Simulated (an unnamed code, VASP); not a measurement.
## Two plane-wave programs on CuO

The input INCAR:

```
PREC = Accurate
ENCUT = 520
EDIFF = 1E-7
ISMEAR = -1
SIGMA = 0.05
LREAL = False
LASPH = True
NELM = 100
ALGO = Normal
ISIF = 2
LWAVE = False
LCHARG = True
GGA = PE
LELF = True
LVHAR = True
NBANDS = 16
```

Contents of KPOINTS:

```
regular mesh
0
Gamma
  10 10 10
```

The input POSCAR:

```
CuO
1.0
    0.0000000000      2.3272527300      2.3272527300
    2.3272527300      0.0000000000      2.3272527300
    2.3272527300      2.3272527300      0.0000000000
Cu O
1 1
Direct
    0.0031940000     -0.0004050000      0.0018920000
    0.2405220000      0.2396770000      0.2707110000
```

The input input.yaml:

```yaml
crystal:
  lattice:
    - [0.0, 2.32725273, 2.32725273]
    - [2.32725273, 0.0, 2.32725273]
    - [2.32725273, 2.32725273, 0.0]
  atoms:
    - { symbol: Cu, position: [0.003194, -0.000405, 0.001892] }
    - { symbol: O, position: [0.240522, 0.239677, 0.270711] }
hamiltonian:
  xc: pbe
  pseudopotentials: { kind: paw }
kpoints:
  mp_grid: { grid: [10, 10, 10] }
scf:
  occupations: { method: fermi_dirac, width: 0.05 }
output:
  forces: true
  stress: true
  eigenvalues: true
  write_density: true
  write_potential: true
  elf: true
  volumetric_format: npy
```

Change from the starting cell: atoms moved at random, drawn with an rms of 0.05 Å.

Alike in both runs: task single point; functional PBE; k mesh 10 × 10 × 10; occupations fermi-dirac, width 0.05 eV; no spin polarisation.

```csv
,VASP,unnamed code
version,VASP 6.6.1,unnamed code
potentials or method,"VASP PAW PBE potentials, release 64 (Cu, O)",unnamed-code PAW
plane-wave cutoff (eV),520,420
valence electrons in the cell,17,25
```

|  | VASP | unnamed code | unnamed code less VASP |
| --- | --- | --- | --- |
| gap on the k mesh at the Fermi level (eV) | none | none | - |
| pressure (GPa) | -8.9 | -9.4 | -0.46 |
| largest component of the traceless stress (GPa) | 0.65 | 0.53 | -0.123 |
| rms of the force components (eV/Å) | 0.097 | 0.089 | -0.0085 |

Atom by atom the forces differ by 0.009 eV/Å (rms over components). A gap of «none» marks a metal or a gap that the smearing closes. The functional is the same, so the differences come from potentials, cutoffs and numerics. The two sets of potentials don't hold the same shells in valence.

Caveats: an odd number of electrons without spin polarisation forces a metal; a magnetic or distorted state may lie lower; the run has no spin polarisation; semilocal functionals often make such compounds metallic where correlation or magnetic order opens a gap, which also shifts bond lengths; the pressure holds a Pulay correction of +0.6 GPa for the finite cutoff (unnamed code).

Cost of the runs:

- unnamed code: 27 s of wall time on 2 threads of an AMD EPYC (Zen 3), started by `dft run input.yaml --threads 2 --pin off --max-ram 5632MiB --backend cpu --events-out ev --progress --plain --runs-dir out`.

Each time is that of a single run on a shared host, so it is rough. A time includes anything else that the run computed. The unnamed code was a development build.
